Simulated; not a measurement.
## AlN (F-43m) at 3 levels of theory

One geometry, relaxed with PBE; plane waves with PAW potentials, scalar-relativistic. No spin polarisation. Gaps are the least over mesh and band path; pressure is positive in compression, and isn't given for hybrids.

```cif
data_structure
_symmetry_space_group_name_H-M 'P 1'
_symmetry_Int_Tables_number 1
_cell_length_a 3.1136
_cell_length_b 3.1136
_cell_length_c 3.1136
_cell_angle_alpha 60.000
_cell_angle_beta 60.000
_cell_angle_gamma 60.000
_cell_volume 21.34
loop_
_atom_site_label
_atom_site_type_symbol
_atom_site_fract_x
_atom_site_fract_y
_atom_site_fract_z
_atom_site_occupancy
Al1 Al 0.00000 0.00000 0.00000 1
N1 N 0.75000 0.75000 0.75000 1
```

```csv
level,cutoff (eV),k mesh,gap (eV),pressure (GPa)
PBE,420,10×10×10,3.31,0.0
r2SCAN,500,10×10×10,3.92,-4.6
HSE06,420,8×8×8,4.53,-
```

It was reached by relaxing an invented guess, and it needn't be the stable form of this composition.

Timing: 5 of the runs behind this (inputs of 2 atoms) needed 3 s to 2.7 min of wall time each (median 20 s), on one thread of Arm Neoverse V1. The hosts were shared with other jobs. The program was a development build.
